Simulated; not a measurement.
Na2BrF as one 4-atom ordering (P4/mmm) on the rocksalt lattice, relaxed with r2SCAN: 9 runs, each a construction of maximally localised Wannier functions. It is tetragonal, P4/mmm (No. 123); conventional cell a = 3.889 Å, c = 5.431 Å, 20.53 Å³ an atom. F has 6 Na at 2.72–2.75 Å; Na has 2 F at 2.72 Å and 4 Br at 2.75 Å; Br has 6 Na at 2.72–2.75 Å; Na has 2 Br at 2.72 Å and 4 F at 2.75 Å. The structure was generated, not taken from experiment, and needn't be the ground state; spin polarisation is off.

```yaml
crystal:
  lattice:
    - [3.88869, 0.00000, 0.00000]
    - [0.00000, 3.88869, 0.00000]
    - [0.00000, 0.00000, 5.43057]
  atoms:
    - { symbol: F, position: [0.00000, 0.00000, 0.00000] }
    - { symbol: Na, position: [0.00000, 0.00000, 0.50000] }
    - { symbol: Br, position: [0.50000, 0.50000, 0.50000] }
    - { symbol: Na, position: [0.50000, 0.50000, 0.00000] }
```

Windows count from the top of the filled bands; a dash means that no such window was set (without an outer window there is no disentanglement). Rows marked drawn have settings drawn at random (some not listed).

| functional | SCF mesh | trial orbitals | functions | mesh | window (eV) | frozen (eV) | settings | Ω total (Å²) | Ω invariant (Å²) | largest spread (Å²) | least projectability | interpolation miss of the model's filled bands (eV, to the nearest computed level) |
| --- | --- | --- | --- | --- | --- | --- | --- | --- | --- | --- | --- | --- |
| PBE | 6×6×4 | F s, F p, Br s, Br p | 8 | 4×4×4 | – | – | chosen | 6.90 | 5.64 | 1.21 | 0.97 | 0.028 |
| PBE | 6×6×4 | F s, F p, Br s, Br p | 8 | 6×6×4 | – | – | chosen | 7.03 | 5.76 | 1.24 | 0.97 | 0.004 |
| PBE | 6×6×4 | F p, Br p | 6 | 4×4×4 | – | – | chosen | 6.72 | 6.71 | 1.60 | 0.96 | 0.022 |
| r2SCAN | 6×6×4 | F s, F p, Br s, Br p | 8 | 4×4×4 | – | – | chosen | 6.80 | 5.54 | 1.19 | 0.97 | 0.019 |
| r2SCAN | 6×6×4 | F p, Br p | 6 | 4×4×4 | – | – | chosen | 6.58 | 6.57 | 1.58 | 0.97 | 0.016 |
| HSE06 | 4×4×4 | F p, Br p | 6 | 4×4×4 | – | – | chosen | 6.54 | 6.53 | 1.57 | 0.97 | – |

**Question.** Estimate from these rows what the further settings give.
```tsv
functional	SCF mesh	trial orbitals	functions	mesh	window (eV)	frozen (eV)	settings
HSE06	4×4×4	F s, F p, Br s, Br p	8	4×4×4	–	–	chosen
PBE	6×6×4	F p, Br p (plain search)	6	4×4×4	–	–	drawn
PBE	6×6×4	F s, F p, Br s, Br p	8	4×4×2	–	–	chosen
```

**Answer.**
```tsv
functional	SCF mesh	trial orbitals	functions	mesh	window (eV)	frozen (eV)	settings	Ω total (Å²)	Ω invariant (Å²)	largest spread (Å²)	least projectability	interpolation miss of the model's filled bands (eV, to the nearest computed level)
HSE06	4×4×4	F s, F p, Br s, Br p	8	4×4×4	–	–	chosen	6.72	5.46	1.19	0.98	–
PBE	6×6×4	F p, Br p (plain search)	6	4×4×4	–	–	drawn	6.72	6.71	1.60	0.96	0.022
PBE	6×6×4	F s, F p, Br s, Br p	8	4×4×2	–	–	chosen	6.75	5.51	1.19	0.97	0.031
```

A dash in the last column means that the miss wasn't evaluated.

For F s, F p, Br s, Br p with PBE the spread goes 6.75 Å² (4×4×2), 6.90 Å² (4×4×4), 7.03 Å² (6×6×4): finite differences on a coarse mesh understate it.

The runs are scalar-relativistic, without spin-orbit coupling.

Cost: 9 timed runs behind this (inputs of 4 atoms) took 1.8 to 49 s of wall time each (median 2.4 s), on 4 threads of Arm Neoverse V2. Launch command: `dft run input.yaml --threads 4 --pin off --max-ram 3686MiB --backend cpu --events-out ev --progress --plain --runs-dir out`. The hosts were shared with other jobs. The program was a development build.
